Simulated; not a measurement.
# Transmission past a defect: Al wire along [100], 5 atoms a period, Mn in place of one Al

What does the defect do to the conductance?

Program: an electronic-structure code. Level of theory: DFT PBE, plane waves, PAW; relaxation of a wire's period, in the first sound run; inputs show where later runs differ. Results are calculated unless marked as measured.

This is a report of a sequence of runs, with most program output left out.

## (1) Starting point

The cell holds 5 atoms: 5 Al. Its edges and angles: a = 10.840 Å, b = 10.840 Å, c = 4.040 Å, α = 90.0°, β = 90.0°, γ = 90.0°. Vacuum lies along a and b. The structure's axis is c.

## (2) Relaxation of atoms and period

Band widths follow the bond lengths, so the wire is relaxed first. The atoms and the third cell vector are free; the box across stays fixed as vacuum. A Fermi-Dirac smearing is set since the result may be a metal. The pressure printed is a third of the stress's trace over the whole box, vacuum included; only the stress along the axis is relaxed.

The input, input.yaml:

```yaml
crystal:
  lattice:
    - [10.84, 0.0, 0.0]
    - [0.0, 10.84, 0.0]
    - [0.0, 0.0, 4.04]
  atoms:
    - { symbol: Al, position: [0.5, 0.5, 0.0] }
    - { symbol: Al, position: [0.313653137, 0.5, 0.5] }
    - { symbol: Al, position: [0.5, 0.313653137, 0.5] }
    - { symbol: Al, position: [0.5, 0.686346863, 0.5] }
    - { symbol: Al, position: [0.686346863, 0.5, 0.5] }
kpoints:
  mp_grid: { grid: [1, 1, 20] }
scf:
  occupations: { method: fermi_dirac, width: 0.05 }
hamiltonian:
  xc: pbe
relax:
  cell: { fix: [a, b, alpha, beta, gamma] }
  max_steps: 60
```

The run is started by

```bash
dft run input.yaml --threads 4 --pin off --max-ram 16384MiB --backend cpu --events-out ev --progress --plain --runs-dir out
```

Run time: 11 s. Hardware: 4 threads of Arm Neoverse V1, shared host; peak memory 0.65 GiB.

Step by step:

| step | energy less that of the first step (eV) | largest force component (eV/Å) | pressure (GPa) | volume (Å³) |
| --- | --- | --- | --- | --- |
| 1 | 0.0000 | 0.7133 | -1.15 | 474.72 |
| 2 | -0.2170 | 0.0364 | -0.22 | 464.72 |
| 3 | -0.2382 | 0.0415 | -0.13 | 455.91 |
| 4 | -0.2467 | 0.0189 | -0.11 | 447.52 |
| 5 | -0.2505 | 0.0112 | -0.10 | 441.59 |
| 6 | -0.2494 | 0.0339 | -0.09 | 437.10 |
| 7 | -0.2507 | 0.0025 | -0.10 | 440.61 |
| 8* | -0.2497 | 0.0024 | -0.10 | 440.61 |

Relaxation steps marked * repeat the geometry before them on a plane-wave basis chosen anew for their cell, so energy and pressure can jump there. Relaxation step 6 was tried and not accepted.

The run keeps the 16 symmetry operations that it works with, so distortions that break them were not tested.

| cell as run | before | after | change |
| --- | --- | --- | --- |
| c (Å) | 4.040 | 3.750 | -7.2 % |

The atoms that moved most (Å, along periodic axes as changes of fractional coordinates times the final cell, across vacuum about the mean position):

| atom | dx | dy | dz | length |
| --- | --- | --- | --- | --- |
| Al2 | 0.073 | 0.000 | 0.000 | 0.073 |
| Al3 | 0.000 | 0.073 | 0.000 | 0.073 |
| Al4 | 0.000 | -0.073 | 0.000 | 0.073 |
| Al5 | -0.073 | 0.000 | 0.000 | 0.073 |

Final coordinates:

```xyz
5
Lattice="10.8400 0.0000 0.0000 0.0000 10.8400 0.0000 0.0000 0.0000 3.7497" Properties=species:S:1:pos:R:3
Al    5.4200    5.4200    0.0000
Al    3.4727    5.4200    1.8748
Al    5.4200    3.4727    1.8748
Al    5.4200    7.3673    1.8748
Al    7.3673    5.4200    1.8748
```

Numbers from this step:

- energy at zero smearing: -2682.3998 eV
- cell length along the wire: 3.750 Å

The cell's length comes to 3.750 Å with spin left out.

## (3) Bands of the perfect wire

This step: DFT PBE, plane waves, PAW; channels and complex bands of a perfect wire.

At the relaxed period the Bloch states of the perfect wire are found at each energy: those that move forward count the open channels, and those that decay describe how a disturbance dies away inside the wire itself. An energy step of 0.035 eV is under the 0.039 eV that the program asks for its thermal average at 300 K.

The input, input.yaml:

```yaml
crystal:
  lattice:
    - [10.84, 0.0, 0.0]
    - [0.0, 10.84, 0.0]
    - [0.0, 0.0, 3.7496834318]
  atoms:
    - { symbol: Al, position: [0.5, 0.5, 0.0] }
    - { symbol: Al, position: [0.320362543, 0.5, 0.5] }
    - { symbol: Al, position: [0.5, 0.320362543, 0.5] }
    - { symbol: Al, position: [0.5, 0.679637457, 0.5] }
    - { symbol: Al, position: [0.679637457, 0.5, 0.5] }
kpoints:
  mp_grid: { grid: [1, 1, 22] }
scf:
  occupations: { method: fermi_dirac, width: 0.05 }
hamiltonian:
  xc: pbe
output:
  transmission:
    e_range: [-1.26, 1.26]
    de: 0.035
    kmesh: [1, 1]
    reduced_basis: true
    leads: [[0, 0]]
basis:
  ecutwfc: "350 eV"
```

Elapsed: 51 s, on 4 threads; peak memory 0.96 GiB.

This step gave:

```yaml
energy_at_zero_smearing: -2682.3827 eV
channels_at_the_energy_nearest_the_fermi_level_one_spin: 4
conductance_of_the_lead_as_this_run_defines_it: 4.000 G₀
band_gap: 0 eV
```

Table of open channels of the lead, one spin by energy, zero at the Fermi level:

| energy (eV) | open channels of the lead, one spin |
| --- | --- |
| -1.26 | 5 |
| -1.19 | 5 |
| -1.12 | 5 |
| -1.05 | 5 |
| -0.98 | 6 |
| -0.91 | 6 |
| -0.84 | 6 |
| -0.77 | 6 |
| -0.70 | 5 |
| -0.63 | 5 |
| -0.59 | 5 |
| -0.53 | 5 |
| -0.46 | 5 |
| -0.39 | 5 |
| -0.32 | 4 |
| -0.24 | 4 |
| -0.17 | 4 |
| -0.10 | 4 |
| -0.04 | 4 |
| 0.00 | 4 |
| 0.04 | 4 |
| 0.10 | 4 |
| 0.17 | 4 |
| 0.24 | 3 |
| 0.32 | 3 |
| 0.39 | 2 |
| 0.46 | 2 |
| 0.53 | 4 |
| 0.59 | 4 |
| 0.63 | 4 |
| 0.70 | 4 |
| 0.77 | 0 |
| 0.84 | 0 |
| 0.91 | 0 |
| 0.98 | 0 |
| 1.05 | 4 |
| 1.12 | 4 |
| 1.19 | 5 |
| 1.26 | 5 |

The slowest values at each energy, most degenerate partners merged, listed up to 1.5 1/Å. The Im kz of the slowest decaying states by energy, zero at the Fermi level:

| energy (eV) | decay 1 (Å⁻¹) | decay 2 (Å⁻¹) | decay 3 (Å⁻¹) | decay 4 (Å⁻¹) |
| --- | --- | --- | --- | --- |
| -1.190 | 0.218 | 0.724 | 1.01 | 1.11 |
| -1.085 | 0.110 | 0.702 | 0.999 | 1.09 |
| -1.015 | 0.687 | 0.989 | 1.08 | 1.09 |
| -0.910 | 0.664 | 0.975 | 1.07 | 1.07 |
| -0.805 | 0.639 | 0.960 | 1.06 | 1.06 |
| -0.700 | 0.0604 | 0.614 | 0.945 | 1.05 |
| -0.595 | 0.0981 | 0.587 | 0.929 | 1.03 |
| -0.490 | 0.121 | 0.559 | 0.913 | 1.02 |
| -0.385 | 0.136 | 0.529 | 0.897 | 1.01 |
| -0.315 | 0.0792 | 0.144 | 0.508 | 0.887 |
| -0.210 | 0.125 | 0.153 | 0.475 | 0.870 |
| -0.105 | 0.153 | 0.159 | 0.439 | 0.853 |
| 0.000 | 0.163 | 0.174 | 0.399 | 0.836 |
| 0.105 | 0.164 | 0.190 | 0.355 | 0.818 |
| 0.210 | 0.0447 | 0.163 | 0.202 | 0.303 |
| 0.315 | 0.122 | 0.161 | 0.212 | 0.239 |
| 0.385 | 0.0136 | 0.150 | 0.158 | 0.184 |
| 0.490 | 0.0441 | 0.152 | 0.181 | 0.223 |
| 0.595 | 0.0593 | 0.145 | 0.204 | 0.227 |
| 0.700 | 0.0700 | 0.135 | 0.222 | 0.229 |
| 0.805 | 0.0309 | 0.0781 | 0.122 | 0.231 |
| 0.910 | 0.0381 | 0.0844 | 0.105 | 0.230 |
| 1.015 | 0.00472 | 0.0833 | 0.0892 | 0.229 |
| 1.085 | 0.0624 | 0.0918 | 0.227 | 0.262 |
| 1.190 | 0.0947 | 0.224 | 0.268 | 0.603 |

By hand: the program gives 2.6372 × 10^14 S/m² over the cell's cross-section of 117.51 Å² = 1.175 × 10^-18 m², so one cell conducts 3.099 × 10^-4 S. Divided by G0 = 2e²/h = 7.748 × 10^-5 S this is 4.00 G0, a resistance of 3.23 kΩ.

At the computed energy nearest the Fermi level there are 4 channels a spin, and the thermal average gives 4.00 G₀.

## (4) Relaxing the junction

This step: DFT PBE, plane waves, PAW; relaxation of a junction in a wire, ends held.

System of this step: Al wire along [100], 5 atoms a period, Mn in place of one Al. The cell holds 35 atoms: 34 Al and 1 Mn. Its edges and angles: a = 10.840 Å, b = 10.840 Å, c = 26.248 Å, α = 90.0°, β = 90.0°, γ = 90.0°. Regions: held atoms, 20 atoms (20 Al); free atoms, 15 atoms (14 Al and 1 Mn). Vacuum lies along a and b. The structure's axis is c.

15 atoms at the defect are free to relax, while 20 stay where the perfect wire has them, so that the ends still repeat as a lead. The cutoff is set under the files' recommended one to save time.

The input, input.yaml:

```yaml
crystal:
  lattice:
    - [10.84, 0.0, 0.0]
    - [0.0, 10.84, 0.0]
    - [0.0, 0.0, 26.2477840227]
  atoms:
    - { symbol: Al, position: [0.5, 0.5, 0.0] }
    - { symbol: Al, position: [0.320362543, 0.5, 0.071428571] }
    - { symbol: Al, position: [0.5, 0.320362543, 0.071428571] }
    - { symbol: Al, position: [0.5, 0.679637457, 0.071428571] }
    - { symbol: Al, position: [0.679637457, 0.5, 0.071428571] }
    - { symbol: Al, position: [0.5, 0.5, 0.142857143] }
    - { symbol: Al, position: [0.320362543, 0.5, 0.214285714] }
    - { symbol: Al, position: [0.5, 0.320362543, 0.214285714] }
[... 23 atom lines left out ...]
    - { symbol: Al, position: [0.320362543, 0.5, 0.928571429] }
    - { symbol: Al, position: [0.5, 0.320362543, 0.928571429] }
    - { symbol: Al, position: [0.5, 0.679637457, 0.928571429] }
    - { symbol: Al, position: [0.679637457, 0.5, 0.928571429] }
magnetization:
  spin_polarized: true
kpoints:
  mp_grid: { grid: [1, 1, 1] }
scf:
  occupations: { method: fermi_dirac, width: 0.1 }
hamiltonian:
  xc: pbe
relax:
  constraints:
    - { sites: [0, 1, 2, 3, 4, 5, 6, 7, 8, 9, 25, 26, 27, 28, 29, 30, 31, 32, 33, 34] }
  f_tol: 0.06
  max_steps: 35
basis:
  ecutwfc: "350 eV"
```

It took 6 min on 4 threads; peak memory 2.1 GiB; 23 min of CPU time.

Relaxation path (22 of 30):

| step | energy less that of the first step (eV) | largest force component (eV/Å) |
| --- | --- | --- |
| 1 | 0.0000 | 0.4941 |
| 2 | -0.1525 | 0.2296 |
| 4 | -0.1988 | 0.0880 |
| 5 | -0.2401 | 0.1507 |
| 7 | -0.5281 | 0.4662 |
| 8 | -0.7938 | 0.5310 |
| 9 | -1.0710 | 0.4815 |
| 11 | -1.5711 | 0.2652 |
| 12 | -1.8147 | 0.2258 |
| 13 | -2.0928 | 0.2195 |
| 15 | -2.7789 | 0.2558 |
| 16 | -3.0502 | 0.2381 |
| 18 | -3.3208 | 0.3456 |
| 19 | -3.4848 | 0.2142 |
| 20 | -3.6354 | 0.1427 |
| 22 | -3.8276 | 0.0606 |
| 23 | -3.8524 | 0.0956 |
| 24 | -3.8689 | 0.0933 |
| 26 | -3.9199 | 0.0576 |
| 27 | -3.9199 | 0.0576 |
| 29 | -3.9806 | 0.0560 |
| 30 | -4.0149 | 0.0385 |

The atoms that moved most (Å):

| atom | dx | dy | dz | length |
| --- | --- | --- | --- | --- |
| Al21 | -3.045 | 0.000 | 0.626 | 3.108 |
| Mn20 | -2.665 | 0.000 | 1.321 | 2.974 |
| Al11 | -1.720 | 0.000 | 0.697 | 1.856 |
| Al15 | -1.071 | 0.000 | -1.407 | 1.768 |
| Al16 | 1.004 | 0.000 | 1.379 | 1.705 |
| Al22 | -0.644 | 0.000 | 1.223 | 1.382 |
| Al12 | -0.381 | 0.000 | 1.281 | 1.337 |
| Al19 | -1.041 | -0.333 | -0.617 | 1.255 |

This step gave:

* energy at zero smearing: -22140.6018 eV
* total moment: 2.108 μB
* absolute moment: 3.950 μB

Site moment by element, in μB:

| element | atoms | mean | spread (r.m.s.) | least | largest |
| --- | --- | --- | --- | --- | --- |
| Al | 34 | 0.00 | 0.01 | -0.03 | 0.03 |
| Mn | 1 | 2.11 | 0.00 | 2.11 | 2.11 |

The atoms farthest from the mean of their element:

| atom | x, y, z (Å) | site moment (μB) |
| --- | --- | --- |
| Al23 | 4.36, 3.80, 16.47 | 0.03 |
| Al24 | 4.36, 7.04, 16.47 | 0.03 |
| Al30 | 7.37, 5.42, 20.62 | 0.02 |
| Al16 | 6.42, 5.42, 12.63 | -0.03 |
| Al25 | 6.37, 5.42, 16.22 | -0.03 |
| Al17 | 2.32, 5.42, 13.13 | -0.02 |
| Al18 | 4.38, 3.81, 12.51 | -0.02 |
| Al19 | 4.38, 7.03, 12.51 | -0.02 |

The largest force component on a free atom ends at 0.038 eV/Å, under the limit of 0.06. Mn ends nearest to Al at 2.44 Å, Al at 2.50 Å, Al at 2.54 Å, Al at 2.54 Å, Al at 2.61 Å, Al at 2.61 Å and Al at 2.61 Å; its sphere holds +2.11 μB. 14 atoms of the wire itself, hydrogen apart, moved by over 0.45 Å, up to 3.11 Å.

[end of part 1 of 2]

[Logs are printed without paths, hosts, clocks, repeated set-up lines and the standing remarks that a program may print on its own settings, such as how far it seeks lower states.]

[Hosts, paths, dates, database ids (printed as entryN), source tags and the programs' standing remarks are cut or masked in the printed files.]
